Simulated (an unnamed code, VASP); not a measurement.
# Cross-check of TaN (TaN(100) slab) between VASP and the unnamed code, part 2 of 2

Wanted: the spread between two codes on one cell, functional and k mesh. The cell is taken from a series of runs on this material, whose earlier steps may have relaxed, scaled, displaced or heated it; both programs get it as it stands.

VASP 6.6.1 and the unnamed code.

So far: Starting point; VASP: single point, PBEsol.

## 3. The unnamed code: single point, PBEsol

Level of this step: the unnamed code beside VASP: Kohn-Sham DFT, plane waves, PBEsol (unnamed code).

The unnamed code runs on its default PAW (the set named soft_2) files.

The same cell, functional, mesh and smearing now go to the unnamed code, which takes its cutoff from its data sets.

input.yaml

```yaml
crystal:
  lattice:
    - [6.25082, 0.0, 0.0]
    - [0.0, 6.25082, 0.0]
    - [0.0, 0.0, 26.05]
  atoms:
    - { symbol: "N", position: [0.0, 1.0, 0.27632] }
    - { symbol: Ta, position: [0.25, 0.25, 0.29125] }
    - { symbol: Ta, position: [1.0, 1.0, 0.36553] }
    - { symbol: "N", position: [0.25, 0.25, 0.37423] }
    - { symbol: "N", position: [1.0, 1.0, 0.45082] }
    - { symbol: Ta, position: [0.25, 0.25, 0.46249] }
    - { symbol: Ta, position: [1.0, 1.0, 0.53751] }
    - { symbol: "N", position: [0.25, 0.25, 0.54918] }
    - { symbol: "N", position: [1.0, 1.0, 0.62577] }
    - { symbol: Ta, position: [0.25, 0.25, 0.63447] }
    - { symbol: Ta, position: [0.0, 0.0, 0.70875] }
    - { symbol: "N", position: [0.25, 0.25, 0.72368] }
    - { symbol: "N", position: [0.0, 0.5, 0.27632] }
    - { symbol: Ta, position: [0.25, 0.75, 0.29125] }
    - { symbol: Ta, position: [1.0, 0.5, 0.36553] }
    - { symbol: "N", position: [0.25, 0.75, 0.37423] }
    - { symbol: "N", position: [1.0, 0.5, 0.45082] }
    - { symbol: Ta, position: [0.25, 0.75, 0.46249] }
    - { symbol: Ta, position: [1.0, 0.5, 0.53751] }
    - { symbol: "N", position: [0.25, 0.75, 0.54918] }
    - { symbol: "N", position: [1.0, 0.5, 0.62577] }
    - { symbol: Ta, position: [0.25, 0.75, 0.63447] }
    - { symbol: Ta, position: [0.0, 0.5, 0.70875] }
    - { symbol: "N", position: [0.25, 0.75, 0.72368] }
    - { symbol: "N", position: [0.5, 1.0, 0.27632] }
    - { symbol: Ta, position: [0.75, 0.25, 0.29125] }
    - { symbol: Ta, position: [0.5, 0.0, 0.36553] }
    - { symbol: "N", position: [0.75, 0.25, 0.37423] }
    - { symbol: "N", position: [0.5, 1.0, 0.45082] }
    - { symbol: Ta, position: [0.75, 0.25, 0.46249] }
    - { symbol: Ta, position: [0.5, 1.0, 0.53751] }
    - { symbol: "N", position: [0.75, 0.25, 0.54918] }
    - { symbol: "N", position: [0.5, 0.0, 0.62577] }
    - { symbol: Ta, position: [0.75, 0.25, 0.63447] }
    - { symbol: Ta, position: [0.5, 1.0, 0.70875] }
    - { symbol: "N", position: [0.75, 0.25, 0.72368] }
    - { symbol: "N", position: [0.5, 0.5, 0.27632] }
    - { symbol: Ta, position: [0.75, 0.75, 0.29125] }
    - { symbol: Ta, position: [0.5, 0.5, 0.36553] }
    - { symbol: "N", position: [0.75, 0.75, 0.37423] }
    - { symbol: "N", position: [0.5, 0.5, 0.45082] }
    - { symbol: Ta, position: [0.75, 0.75, 0.46249] }
    - { symbol: Ta, position: [0.5, 0.5, 0.53751] }
    - { symbol: "N", position: [0.75, 0.75, 0.54918] }
    - { symbol: "N", position: [0.5, 0.5, 0.62577] }
    - { symbol: Ta, position: [0.75, 0.75, 0.63447] }
    - { symbol: Ta, position: [0.5, 0.5, 0.70875] }
    - { symbol: "N", position: [0.75, 0.75, 0.72368] }
kpoints:
  mp_grid: { grid: [6, 6, 1] }
hamiltonian:
  xc: pbesol
scf:
  occupations: { method: fermi_dirac, width: 0.1 }
output:
  forces: true
```

The run is started by

```sh
$ dft run input.yaml --threads 6 --pin off --max-ram 102400MiB --backend cuda --events-out ev --progress --plain --runs-dir out
```

Numbers of over 12 decimals in the logs are rounded to 6 here.

The log of the run:

```text
Engine: dft, x86_64-unknown-linux-gnu
Pseudopotentials: kind: paw
Pseudopotential: N, paw, valence charge 5, recommended cutoff 420 eV (normal), N.paw
Pseudopotential: Ta, paw, valence charge 13, recommended cutoff 420 eV (normal), Ta.paw
Functional definition: PBEsol
  exchange = pbesol_x
  correlation = pbesol_c
concurrent solve slots: 5 of 6 are kept, ahead of what memory takes: no pass of the eigensolver takes more rounds on 5
device memory: the entry about to start is reckoned to put 14.7 GiB on a device that reports 72.9 GiB free
GPU FFT provider: cuFFT
GPU libraries: cuBLAS 13.8.2, cuFFT 12.4.0, cuSOLVER 12.3.4
Crystal: 48 atoms, lattice volume = 1017.845 Å³
Basis set: ecut = 420 eV, 19931 PW (Γ), exchange–correlation on 90×90×360 points (8 copies of the dense FFT grid, shifted against one another)
Bands: 264, of which v1, the nominal top of the filled ones, is band 216 counted from 1 (215 counted from 0)
Symmetry: 64 space group operations
Space group: P4/nmm (ITA 129), of the structure as read, at distance tolerance 1.0e-4 Å
k-points: 10 of 36
Non-local potential: N, projectors of the file, l = 0: 2, l = 1: 2, l = 2: 1
Non-local potential: Ta, projectors of the file, l = 0: 3, l = 1: 2, l = 2: 2, l = 3: 1
PAW form: soft (Blöchl's): semilocal exchange-correlation on the pseudo side does not see the compensation charge
PAW frozen core: N, regenerated for the run's functional, and the local potential with it (the file was generated under x = pbe(κ = 0.804, μ = 0.219515), c = pbe(β = 0.066725))
PAW frozen core: Ta, regenerated for the run's functional, and the local potential with it (the file was generated under x = pbe(κ = 0.804, μ = 0.219515), c = pbe(β = 0.066725))
PAW one-centre angular grid: N, 110 points (default); XC on 64 Gauss nodes
PAW one-centre angular grid: Ta, 590 points (default); XC on 64 Gauss nodes
Initial density: superposition of atomic densities (neutral atoms: chi_scale 0, normalization atom), corrected by the library's trained network
Initial wavefunctions: pseudopotential atomic-orbital guess
GPU buffer pool allocated for 364500 grid points (all kernels)
GPU transforms: local potential and band sums: pruned to the plane-wave sphere, on 45×45×180
Functional: x = pbesol(κ = 0.804, μ = 0.123457), c = pbesol(β = 0.046)
SCF iter   1: F=—  HF=-244483.589336 eV  |F-HF|=—  |Δ(HF+E_count)|=         —  Δρ=1.15e-2  dr2=3.73e0  ethr=1.77e-3  ⟨swp⟩=8.0  Hψ=12825  notcnv=0
preconditioner: auto → LDOS  [metal: Δε(μ)=0.011 eV  Ē_g=8.876 eV  σ=0.100 eV  W_gap=0.03  n_scr=246 (ndim 8)  ℏωp=18.0 eV  f_vac=0.439  D(μ)=20.26/eV (n_scr^D=110)  β→1.0]
SCF iter   2: F=—  HF=-244483.457940 eV  |F-HF|=—  |Δ(HF+E_count)|=   1.31e-1  Δρ=9.33e-3  dr2=8.75e-1  ethr=8.63e-4  ⟨swp⟩=3.9  Hψ=5160  notcnv=0
SCF iter   3: F=—  HF=-244483.272631 eV  |F-HF|=—  |Δ(HF+E_count)|=   1.85e-1  Δρ=1.61e-3  dr2=3.73e-2  ethr=2.03e-4  ⟨swp⟩=2.9  Hψ=4454  notcnv=0
SCF iter   4: F=—  HF=-244483.265730 eV  |F-HF|=—  |Δ(HF+E_count)|=   6.90e-3  Δρ=2.08e-4  dr2=8.56e-4  ethr=8.65e-6  ⟨swp⟩=3.0  Hψ=5029  notcnv=0
SCF iter   5: F=—  HF=-244483.263186 eV  |F-HF|=—  |Δ(HF+E_count)|=   2.54e-3  Δρ=5.84e-5  dr2=5.86e-5  ethr=1.98e-7  ⟨swp⟩=2.5  Hψ=3911  notcnv=0
SCF iter   6: F=—  HF=-244483.265152 eV  |F-HF|=—  |Δ(HF+E_count)|=   1.97e-3  Δρ=2.36e-5  dr2=7.78e-6  ethr=1.36e-8  ⟨swp⟩=3.2  Hψ=5157  notcnv=0
SCF iter   7: F=—  HF=-244483.265154 eV  |F-HF|=—  |Δ(HF+E_count)|=   2.17e-6  Δρ=7.09e-6  dr2=9.39e-7  ethr=1.80e-9  ⟨swp⟩=2.5  Hψ=4136  notcnv=0
SCF iter   8: F=-244483.265155 eV  HF=-244483.265155 eV  |F-HF|=3.96e-9  |Δ(HF+E_count)|=   2.34e-7  Δρ=1.50e-6  dr2=2.46e-8  ethr=2.31e-11  ⟨swp⟩=4.0  Hψ=12233  notcnv=0
SCF 1 converged in 8 iterations: F = -244483.265155 eV  dr2 = 2.46e-8
  greatest PAW one-centre occupation: 1.000 electrons in one spin orbital (limit 2), on the Ta atom at site 45 (counted from 0), in its partial waves of l = 0
SCF converged after 8 iterations
Free energy (F): -244483.265155 eV
Harris-Foulkes:  -244483.265155 eV  (|F-HF|=3.96e-9)
Internal energy: -244482.611951 eV  (E = F + TS)
E sigma→0 (E₀):  -244482.938553 eV
Entropy (-TS):   -0.653203 eV (-13.608 meV/atom)
Fermi energy:    9.014930 eV
--- Per-component energies (eV) ---
  E_band       = -6297.254389
  E_kinetic    = 11905.119345
  E_local      = -463537.323431  (includes V_loc(G=0)·N_el)
  E_nonlocal   = 1493.871642
  E_hartree    = 226891.397246
  E_xc         = -6637.835968
  E_vxc        = -6718.335901  (∫ρ·V_xc dr)
  E_paw        = -201476.584001  (= ΣΔE_a)
  E_vpaw       = -3223.328710  (= ΣTr[D̂ρ^β])
  E_aug_tail   = 0.004593  (compensation charges beyond the density's cutoff)
  E_ewald      = 186872.936736
  E_core_change = 5.801887  (= ΣΔE_core)
  E_smearing   = -0.653203  (= −TS)
  E_closure    = 0.000000  (closes the sum)
  Σ components = -244483.265155   (vs F -244483.265155, Δ=0.00e0)
--- Forces (eV/Å), atoms counted from 1 ---
  atom   1  N      0.00000000     0.00000000     0.30779308
  atom   2  Ta    -0.00000000     0.00000000     0.32365710
  atom   3  Ta    -0.00000000    -0.00000000     0.18125460
  atom   4  N     -0.00000000    -0.00000000    -0.21781427
  atom   5  N      0.00000000     0.00000000     0.23113717
  atom   6  Ta    -0.00000000     0.00000000    -0.12453077
  atom   7  Ta     0.00000000     0.00000000     0.12453077
  atom   8  N     -0.00000000    -0.00000000    -0.23113717
  atom   9  N     -0.00000000    -0.00000000     0.21781427
  atom  10  Ta     0.00000000     0.00000000    -0.18125460
  atom  11  Ta    -0.00000000     0.00000000    -0.32365710
  atom  12  N      0.00000000     0.00000000    -0.30779308
  atom  13  N     -0.00000000    -0.00000000     0.30779308
  atom  14  Ta     0.00000000     0.00000000     0.32365710
  atom  15  Ta     0.00000000     0.00000000     0.18125460
  atom  16  N     -0.00000000     0.00000000    -0.21781427
  atom  17  N      0.00000000     0.00000000     0.23113717
  atom  18  Ta    -0.00000000     0.00000000    -0.12453077
  atom  19  Ta     0.00000000    -0.00000000     0.12453077
  atom  20  N      0.00000000    -0.00000000    -0.23113717
  atom  21  N      0.00000000     0.00000000     0.21781427
  atom  22  Ta    -0.00000000    -0.00000000    -0.18125460
  atom  23  Ta     0.00000000     0.00000000    -0.32365710
  atom  24  N     -0.00000000     0.00000000    -0.30779308
[...]
atom  41  N     -0.00000000    -0.00000000     0.23113717
  atom  42  Ta     0.00000000     0.00000000    -0.12453077
  atom  43  Ta    -0.00000000    -0.00000000     0.12453077
  atom  44  N      0.00000000    -0.00000000    -0.23113717
  atom  45  N     -0.00000000    -0.00000000     0.21781427
  atom  46  Ta     0.00000000     0.00000000    -0.18125460
  atom  47  Ta     0.00000000     0.00000000    -0.32365710
  atom  48  N      0.00000000    -0.00000000    -0.30779308
  max |Σ_I F_I| component: 1.11e-16 eV/Å
```

Run time: 5.9 s. Hardware: 1 × NVIDIA H100 80GB HBM3 with 6 threads of AMD EPYC 7R13 (Zen 3), shared host; peak memory 1.2 GiB.

## 4. Side by side

Known differences besides the potentials themselves: the data sets hold 432 valence electrons in the unnamed code (on its default PAW (the set named soft_2) files) and 384 in VASP; the cutoff is 420 eV in the unnamed code and 520 eV in VASP (PREC = Accurate, projectors in real space); the unnamed code makes its cores anew for this functional, VASP keeps those of its PBE data sets. Total energies have different zeros and are not compared.

Forces on 7 of the 48 atoms, those with the largest forces and the largest differences (eV/Å; atoms numbered as in POSCAR):

| atom | unnamed code x, y, z | VASP x, y, z |
| --- | --- | --- |
| Ta25 | 0.000, 0.000, 0.324 | 0.000, 0.000, 0.287 |
| Ta30 | 0.000, 0.000, -0.324 | 0.000, 0.000, -0.287 |
| Ta31 | 0.000, 0.000, 0.324 | 0.000, 0.000, 0.287 |
| Ta37 | 0.000, 0.000, 0.324 | 0.000, 0.000, 0.287 |
| Ta42 | 0.000, 0.000, -0.324 | 0.000, 0.000, -0.287 |
| Ta43 | 0.000, 0.000, 0.324 | 0.000, 0.000, 0.287 |
| Ta48 | 0.000, 0.000, -0.324 | 0.000, 0.000, -0.287 |

The forces differ by 11 meV/Å r.m.s., which is 8.3 % of the r.m.s. force of 0.130 eV/Å (both taken over all components). Where the cell holds vacuum, a pressure given here is an average over it and none of the material.

## 5. Summary of results

| Quantity | Value |
| --- | --- |
| r.m.s. force difference (single point, PBEsol) | 11 meV/Å |

The r.m.s. force difference is 11 meV/Å (single point, PBEsol), within the 12 meV/Å picked in this series as the mark of a large difference. The data sets hold unlike numbers of valence electrons (432 in the unnamed code and 384 in VASP), so part of the differences may come from the potentials. Such differences can come from data sets, numerical settings and the points named under the comparisons, not from the functional's error against experiment.

[Lines on the potential files, build, host, timing and source positions are cut from VASP's logs without a mark.]

[Logs are printed without paths, hosts, clocks, repeated set-up lines and the standing remarks that a program may print on its own settings, such as how far it seeks lower states.]

[Hosts, paths, dates, database ids (printed as entryN), source tags and the programs' standing remarks are cut or masked in the printed files.]

[VASP runs that did not converge can be left out without a line of their own.]
